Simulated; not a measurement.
Level of theory: DFT PBE, scalar-relativistic, plane waves, PAW. All cells share a 420 eV cutoff and Γ-centred k meshes spaced at most about 0.3 Å⁻¹ (about 0.25 or finer for metals, 2π included). No spin polarisation.

Each guess is relaxed in cell and atoms at zero pressure, on a coarse mesh first where it starts far from rest and then on a converged one. The steps can't lower the symmetry of the start, but it can rise. Energies are static (0 K, no zero-point motion).

Two unrelaxed guesses for BeCd2S3:

A.

```
CELL_PARAMETERS angstrom
4.49432 0.00000 0.00000
-2.24716 3.89220 0.00000
0.00000 0.00000 7.26471
ATOMIC_POSITIONS crystal
Be 0.00000 0.00000 0.00000
Cd 0.33333 0.66667 0.25817
Cd 0.66667 0.33333 0.74183
S 0.00000 0.00000 0.50000
S 0.66667 0.33333 0.35546
S 0.33333 0.66667 0.64454
```

B.

```
CELL_PARAMETERS angstrom
4.19504 0.00000 0.00000
-2.09752 3.63301 0.00000
0.00000 0.00000 8.83469
ATOMIC_POSITIONS crystal
Be 0.66667 0.33333 0.00000
Cd 0.33333 0.66667 0.24624
Cd 0.33333 0.66667 0.75376
S 0.66667 0.33333 0.50000
S 0.00000 0.00000 0.00000
S 0.00000 0.00000 0.50000
```

Question: Where do they end, and which end is lower?

Answer: A ends lower, by 0.81 eV/atom. A: P-3m1 at 21.2 Å³/atom → P-3m1 at 17.8 Å³/atom; B: P-6m2 at 22.4 Å³/atom → P-6m2 at 19.5 Å³/atom. Counting S atoms around Be and Cd (those within 1.25 times the shortest such distance or 1.15 times the sum of covalent radii, 1.27 where that leaves under three; the shortest distance is added where it exceeds 1.18 times the sum of covalent radii), the end of A has Be 6 from 2.4 Å, Cd 6 and the end of B has Be 3 from 2.4 Å, Cd 9 from 3.1 Å. The end of B holds S–S nets (shortest 2.41 Å); in the end of A the shortest S–S distance is 3.24 Å. End of A. Conventional cell: a = 3.652 Å, c = 9.263 Å. Be has 6 S at 2.44 Å; Cd has 6 S at 2.69–2.73 Å; S on a site of symmetry -3m is surrounded by 6 Cd at 2.69 Å; 1 more site not described. End of B. Conventional cell: a = 4.182 Å, c = 7.706 Å. Be is surrounded by 3 S at 2.41 Å and 6 Cd at 3.12 Å; Cd has 9 S at 3.06–3.12 Å and 3 Be at 3.12 Å; S on its first site has 3 S at 2.41 Å and 6 Cd at 3.06 Å; 2 more sites not described.

Ends held by symmetry can be saddle points. Neither end is the lowest form computed: that has Be and Cd ordered on wurtzite sites, space group Cmc2_1 (No. 36) and lies 0.34 eV/atom below the better end. Some structure types and database cells were kept out of the candidates from the start, so a known form may be missing.
